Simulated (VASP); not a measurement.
# ZnO (Pm-3m) in VASP: reference runs, part 2 of 2

VASP 6.6.1. The steps go on from the part before.

## (3) Single point, PBE (atoms moved at random, drawn with an rms of 0.05 Å)

Contents of INCAR:

```
PREC = Accurate
ENCUT = 520
EDIFF = 1E-7
ISMEAR = -1
SIGMA = 0.05
LREAL = False
LASPH = True
NELM = 100
ALGO = Normal
ISIF = 2
LWAVE = False
LCHARG = False
GGA = PE
NBANDS = 16
```

Contents of KPOINTS:

```
Automatic mesh
0
Gamma
  10 10 10
```

Contents of POSCAR:

```
ZnO
1.0
    2.6882100000      0.0000000000      0.0000000000
    0.0000000000      2.6882100000      0.0000000000
    0.0000000000      0.0000000000      2.6882100000
Zn O
1 1
Direct
    0.0157020000      0.0082540000      0.0163300000
    0.5117300000      0.5079510000      0.5111660000
```

Potentials or basis: VASP PAW PBE potentials, release 64 (Zn, O).

Command:

```console
$ cat potpaw_PBE.64/Zn/POTCAR potpaw_PBE.64/O/POTCAR > POTCAR
$ mpirun -np 1 vasp_std > vasp.out
```

OUTCAR:

```text
PREC = Accurate
   ENCUT = 520
   EDIFF = 1E-7
   ISMEAR = -1
   LREAL = False
   LASPH = True
   NELM = 100
   ISIF = 2
   GGA = PE

 ion  position               nearest neighbor table
   1  0.016  0.008  0.016-   2 2.31   2 2.31   2 2.33   2 2.33   2 2.33   2 2.33   2 2.34   2 2.34

   2  0.512  0.508  0.511-   1 2.31   1 2.31   1 2.33   1 2.33   1 2.33   1 2.33   1 2.34   1 2.34

  LATTYP: Found a simple cubic cell.
 ALAT       =     2.6882100000

  Lattice vectors:

 A1 = (   2.6882100000,   0.0000000000,   0.0000000000)
 A2 = (   0.0000000000,   2.6882100000,   0.0000000000)
 A3 = (   0.0000000000,   0.0000000000,   2.6882100000)

Analysis of symmetry for initial positions (statically):
=====================================================================
 Subroutine PRICEL returns:
 Original cell was already a primitive cell.

 Routine SETGRP: Setting up the symmetry group for a
 simple cubic supercell.

 Subroutine GETGRP returns: Found  1 space group operations
 (whereof  1 operations were pure point group operations)
 out of a pool of 48 trial point group operations.

The static configuration has the point symmetry C_1 .

Analysis of symmetry for dynamics (positions and initial velocities):
=====================================================================
 Subroutine PRICEL returns:
 Original cell was already a primitive cell.

 Routine SETGRP: Setting up the symmetry group for a
 simple cubic supercell.

 Subroutine GETGRP returns: Found  1 space group operations
 (whereof  1 operations were pure point group operations)
 out of a pool of 48 trial point group operations.

The dynamic configuration has the point symmetry C_1 .

 Subroutine INISYM returns: Found  1 space group operations
 (whereof  1 operations are pure point group operations),
 and found     1 'primitive' translations

----------------------------------------------------------------------------------------

                                     Primitive cell

  volume of cell :      19.4263

  direct lattice vectors                    reciprocal lattice vectors
     2.688210000  0.000000000  0.000000000     0.371994747  0.000000000  0.000000000
     0.000000000  2.688210000  0.000000000     0.000000000  0.371994747  0.000000000
     0.000000000  0.000000000  2.688210000     0.000000000  0.000000000  0.371994747

  length of vectors
     2.688210000  2.688210000  2.688210000     0.371994747  0.371994747  0.371994747

  position of ions in fractional coordinates (direct lattice)
     0.015702000  0.008254000  0.016330000
     0.511730000  0.507951000  0.511166000

  ion indices of the primitive-cell ions
   primitive index   ion index
                 1           1
                 2           2

----------------------------------------------------------------------------------------

 KPOINTS: Automatic mesh

Automatic generation of k-mesh.
 Grid dimensions read from file:
 generate k-points for:   10   10   10

 Generating k-lattice:

  Cartesian coordinates                     Fractional coordinates (reciprocal lattice)
     0.037199475  0.000000000  0.000000000     0.100000000  0.000000000  0.000000000
     0.000000000  0.037199475  0.000000000     0.000000000  0.100000000  0.000000000
     0.000000000  0.000000000  0.037199475     0.000000000  0.000000000  0.100000000

  Length of vectors
     0.037199475  0.037199475  0.037199475

  Shift w.r.t. Gamma in fractional coordinates (k-lattice)
     0.000000000  0.000000000  0.000000000

 Subroutine IBZKPT returns following result:
 ===========================================

 Found    504 irreducible k-points:

 Following reciprocal coordinates:
            Coordinates               Weight
  0.000000  0.000000  0.000000      1.000000
  0.100000  0.000000  0.000000      2.000000
  0.000000  0.100000  0.000000      2.000000
  0.000000  0.000000  0.100000      2.000000
  0.200000  0.000000  0.000000      2.000000
  0.000000  0.200000  0.000000      2.000000
[... 16 lines left out ...]
  0.200000  0.100000  0.000000      2.000000
  0.000000  0.200000  0.100000      2.000000
 [... further k-points ...]
   k-points           NKPTS =    504   k-points in BZ     NKDIM =    504   number of bands    NBANDS=     16
   number of dos      NEDOS =    301   number of ions     NIONS =      2
   total plane-waves  NPLWV =   8000
   dimension x,y,z NGX =    20 NGY =   20 NGZ =   20
   dimension x,y,z NGXF=    40 NGYF=   40 NGZF=   40
   ions per type =               1   1
   NGX,Y,Z   is equivalent  to a cutoff of  12.37, 12.37, 12.37 a.u.
   NGXF,Y,Z  is equivalent  to a cutoff of  24.74, 24.74, 24.74 a.u.
 SYSTEM =  unknown system
   PREC   = accura    normal or accurate (medium, high low for compatibility)
   ISTART =      0    job   : 0-new  1-cont  2-samecut
   ICHARG =      2    charge: 1-file 2-atom 10-const
   ISPIN  =      1    spin polarized calculation?
   LNONCOLLINEAR =      F non collinear calculations
   LSORBIT =      F    spin-orbit coupling
   LASPH  =      T    aspherical Exc in radial PAW
   ENCUT  =  520.0 eV  38.22 Ry    6.18 a.u.   5.00  5.00  5.00*2*pi/ulx,y,z
   NELM   =    100;   NELMIN=  2; NELMDL= -5     # of ELM steps
   EDIFF  = 0.1E-06   stopping-criterion for ELM
   LREAL  =      F    real-space projection
   EDIFFG = 0.1E-05   stopping-criterion for IOM
   NSW    =      0    number of steps for IOM
   IBRION =     -1    ionic relax: 0-MD 1-quasi-New 2-CG
   NFREE  =      0    steps in history (QN), initial steepest desc. (CG)
   ISIF   =      2    stress and relaxation
   ISYM   =      2    0-nonsym 1-usesym 2-fastsym
   POTIM  = 0.5000    time-step for ionic-motion
   TEBEG  =    0.0;   TEEND  =   0.0 temperature during run
   PSTRESS=    0.0 pullay stress
   NELECT =      18.0000    total number of electrons
   NUPDOWN=      -1.0000    fix difference up-down
   EMIN   =  10.00;   EMAX   =-10.00  energy-range for DOS
   EFERMI =   0.00;   METHOD = LEGACY
   ISMEAR =    -1;   SIGMA  =   0.05  broadening in eV -4-tet -1-fermi 0-gaus
   EFERMI_NEDOS =   21; number of points for ismear=-14 and -15
   IALGO  =     38    algorithm
   IMIX   =      4    mixing-type and parameters
     AMIX     =   0.40;   BMIX     =  1.00
     AMIX_MAG =   1.60;   BMIX_MAG =  1.00
  volume/ion in A,a.u.               =       9.71        65.55
  Fermi-wavevector in a.u.,A,eV,Ry     =   1.596011  3.016023 34.657444  2.547250
  Thomas-Fermi vector in A             =   2.693840
   LORBIT       =      0    0 simple, 1 ext, 2 COOP (PROOUT), +10 PAW based schemes
   GGA     = PE    functional components
   LHFCALC =     F    Hartree Fock is set to
   AEXX    =    0.0000 exact exchange contribution
   IVDW    =     0    specifies the selected vdW correction
   LEPSILON=     F    determine dielectric tensor
   LRPA    =     F    only Hartree local field effects (RPA)
 non-spin polarized calculation
  energy-cutoff  :      520.00
  volume of cell :       19.43
 maximum number of plane-waves:       552
   NGX =  9   NGY =  9   NGZ =  9

 number of electron      17.9999994 magnetization

 Free energy of the ion-electron system (eV)
  ---------------------------------------------------
  ext. energy  EPLUGINS =         0.00000000
  ---------------------------------------------------
  free energy    TOTEN  =        -7.49307315 eV

  energy without entropy =       -7.49245618  energy(sigma->0) =       -7.49276466

 E-fermi :   3.2951     XC(G=0): -12.5007

 val. band max:        3.1233143221   @ k =   0.5000   0.0000   0.0000
 cond. band min:       3.5380339858   @ k =   0.0000   0.1000   0.0000
 fundamental gap:      0.4147196636
 Fermi energy:         3.2951327913

 k-point     1 :       0.0000    0.0000    0.0000
  band No.  band energies     occupation
      1     -15.3356      2.00000
      2      -3.3138      2.00000
      3      -3.3134      2.00000
      4      -2.2237      2.00000
      5      -2.2236      2.00000
      6      -2.2233      2.00000
[... 8 lines left out ...]
     15      20.4807      0.00000
     16      35.0444      0.00000
[... 419 lines left out ...]
 k-point    24 :       0.0000    0.2000    0.1000
  band No.  band energies     occupation
      1     -14.8728      2.00000
      2      -3.3390      2.00000
      3      -3.2338      2.00000
      4      -2.5307      2.00000
      5      -2.4484      2.00000
      6      -2.2505      2.00000
[... 8 lines left out ...]
     15      24.4120      0.00000
     16      28.0746      0.00000

 [... further k-points ...]
[... 5 lines left out ...]
  --------------------------------------------------------------------------------------
  -------------------------------------------------------------------------------------
  Total        0.0785026      0.0779743      0.0786802     -0.0001989     -0.0002286      0.0020928
  in kB        6.4744844      6.4309074      6.4891302     -0.0164029     -0.0188528      0.1726068
  external PRESSURE =       6.4648407 kB  Pullay stress =       0.0000000 kB

 VOLUME and BASIS-vectors are now :
 -----------------------------------------------------------------------------
  energy-cutoff  :      520.00
  volume of cell :       19.43
      direct lattice vectors                 reciprocal lattice vectors
     2.688210000  0.000000000  0.000000000     0.371994747  0.000000000  0.000000000
     0.000000000  2.688210000  0.000000000     0.000000000  0.371994747  0.000000000
     0.000000000  0.000000000  2.688210000     0.000000000  0.000000000  0.371994747

 POSITION                                       TOTAL-FORCE (eV/Angst)
 -----------------------------------------------------------------------------------
      0.04221      0.02219      0.04390         0.007350      0.000003      0.009492
      1.37564      1.36548      1.37412        -0.007350     -0.000003     -0.009492
 -----------------------------------------------------------------------------------
    total drift:                                0.000537      0.000176      0.000621

  FREE ENERGIE OF THE ION-ELECTRON SYSTEM (eV)
  ---------------------------------------------------
  free  energy   TOTEN  =        -7.4930731487 eV

  energy  without entropy=       -7.4924561779  energy(sigma->0) =       -7.49276466
```

OSZICAR:

```text
N       E                     dE             d eps       ncg     rms          rms(c)
DAV:   1     0.904507460099E+02    0.90451E+02   -0.96108E+03 16936   0.173E+03
DAV:   2    -0.495902988690E+01   -0.95410E+02   -0.85756E+02 18192   0.295E+02
DAV:   3    -0.925132607867E+01   -0.42923E+01   -0.42745E+01 17920   0.633E+01
DAV:   4    -0.926941755726E+01   -0.18091E-01   -0.18091E-01 18928   0.412E+00
DAV:   5    -0.926946915827E+01   -0.51601E-04   -0.51601E-04 18376   0.209E-01    0.835E+00
DAV:   6    -0.755759026331E+01    0.17119E+01   -0.30992E+00 22088   0.640E+01    0.578E+00
DAV:   7    -0.752516556291E+01    0.32425E-01   -0.59733E-01 16696   0.121E+01    0.295E+00
DAV:   8    -0.749602263692E+01    0.29143E-01   -0.89073E-02 16896   0.266E+00    0.568E-01
DAV:   9    -0.749303329723E+01    0.29893E-02   -0.40193E-03 23592   0.117E+00    0.105E-01
DAV:  10    -0.749305986794E+01   -0.26571E-04   -0.77265E-04 16840   0.235E-01    0.585E-02
DAV:  11    -0.749307481924E+01   -0.14951E-04   -0.27203E-05 17816   0.533E-02    0.739E-03
DAV:  12    -0.749307331046E+01    0.15088E-05   -0.19618E-06 21016   0.177E-02    0.170E-03
DAV:  13    -0.749307319005E+01    0.12041E-06   -0.19598E-07 17208   0.386E-03    0.105E-03
DAV:  14    -0.749307314867E+01    0.41379E-07   -0.15742E-08  9480   0.118E-03
   1 F= -.74930731E+01 E0= -.74927647E+01  d E =-.616971E-03
```

It took 1.8 min on 1 thread of Intel Xeon Platinum 8488C (Sapphire Rapids), shared host; peak memory 0.25 GiB.

Results:

```
Free energy            : -7.4931 eV
Pressure               : 0.6 GPa
Largest force          : 0.012 eV/Å
Band gap on the k mesh : none (metal or under the smearing width)
```

Forces on the atoms (eV/Å):
```
Zn   0.007  0.000  0.009
O   -0.007  0.000 -0.009
```

Levels at points of the mesh, in eV from the Fermi level:
```
           k point  band 7  band 8  band 9  band 10  band 11  band 12
(0.00, 0.00, 0.00)   -1.36   -1.36   -1.36    -1.03    13.96    13.96
(0.50, 0.00, 0.00)   -4.67   -0.17   -0.17     4.88     6.29    15.44
(0.00, 0.50, 0.00)   -4.67   -0.17   -0.17     4.88     6.29    15.44
(0.00, 0.00, 0.50)   -4.67   -0.17   -0.17     4.88     6.29    15.44
(0.50, 0.50, 0.00)   -4.99   -4.99   -0.32     2.43     9.88     9.88
(0.00, 0.50, 0.50)   -4.99   -4.99   -0.32     2.43     9.88     9.88
(0.50, 0.00, 0.50)   -4.99   -4.99   -0.32     2.43     9.88     9.88
(0.50, 0.50, 0.50)   -1.57   -1.57   -1.57     5.33     5.34     5.34
```
